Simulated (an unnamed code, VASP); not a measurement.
## One calculation of SiC, two programs

Contents of INCAR:

```
SYSTEM = SiC
  PREC = Accurate
  ENCUT = 600
  EDIFF = 1E-6
  ISMEAR = 0
  SIGMA = 0.1
  LREAL = .FALSE.
  LASPH = .TRUE.
  NELM = 100
  ALGO = Normal
  ISIF = 3
  LWAVE = .FALSE.
  LCHARG = .FALSE.
  GGA = PE
  IBRION = 2
  NSW = 90
  EDIFFG = -0.04
```

The input KPOINTS:

```
Automatic mesh
0
G
  6 6 4
  0 0 0
```

The input POSCAR:

```
SiC
1.0
    2.7318300300      0.0000000000      0.0000000000
   -1.3659150100      2.3658342000      0.0000000000
    0.0000000000      0.0000000000      4.3338860400
Si C
1 1
Direct
    0.6666666700      0.3333333300      0.5000000000
    0.3333333300      0.6666666700      0.0000000000
```

Input for the unnamed code:

```yaml
crystal:
  lattice:
    - [2.73183003, 0.0, 0.0]
    - [-1.36591501, 2.3658342, 0.0]
    - [0.0, 0.0, 4.33388604]
  atoms:
    - { symbol: Si, position: [0.66666667, 0.33333333, 0.5] }
    - { symbol: C, position: [0.33333333, 0.66666667, 0.0] }
basis:
  ecutwfc: 420
kpoints:
  mp_grid: { grid: [6, 6, 4] }
hamiltonian:
  xc: pbe
scf:
  occupations: { method: gaussian, width: 0.1 }
  lower_state_search: "off"
output:
  forces: true
  stress: true
  eigenvalues: true
relax:
  adjacent_minimum: "off"
  f_tol: 0.04
  max_steps: 70
  cell: { stress_tol: 0.4 }
```

Alike in both runs: task relaxation of cell and atoms; functional PBE; k mesh 6 × 6 × 4; occupations gaussian, width 0.1 eV; no spin polarisation.

```csv
,VASP,unnamed code
version,VASP 6.6.1,unnamed code
potentials or method,"VASP PAW PBE potentials, release 64 (Si, C)","scalar-relativistic, plane waves, PAW"
plane-wave cutoff (eV),600,420
valence electrons in the cell,8,8
```

|  | VASP | unnamed code | unnamed code less VASP |
| --- | --- | --- | --- |
| gap on the k mesh at the Fermi level, each at its own relaxed structure (eV) | none | none | - |
| relaxed volume (Å³/atom) | 9.13 | 9.13 | +0.004 |
| relaxed cell length with the largest relative difference (Å) | 2.496 | 2.496 | +0.0006 |
| energy change over the relaxation (meV/atom) | -1603 | -1606 | -3.9 |

A gap of «none» marks a metal or a gap that the smearing closes.

Caveats: the k mesh is coarse (spacing up to 0.44 Å⁻¹), so the values aren't converged; the volume moved by over 15 % (VASP).

Time and hardware:

|  | unnamed code | VASP |
| --- | --- | --- |
| wall time | 16 s | not given |
| run on | 1 thread | 1 core |
| processor | Intel Xeon at 2.7 GHz | Intel Xeon Platinum 8259CL (Skylake/Cascade Lake) |
| launch command | `dft run input.yaml --threads 1 --pin off --max-ram 2560MiB --backend cpu --events-out ev --progress --plain --runs-dir out` | `mpirun -np 1 vasp_std > vasp.out` |

Each run was timed once on a host shared with other jobs, which can slow it. The unnamed code's time covers its whole relaxation, of 14 steps. The unnamed code was a development build. These times show the scale of the cost.
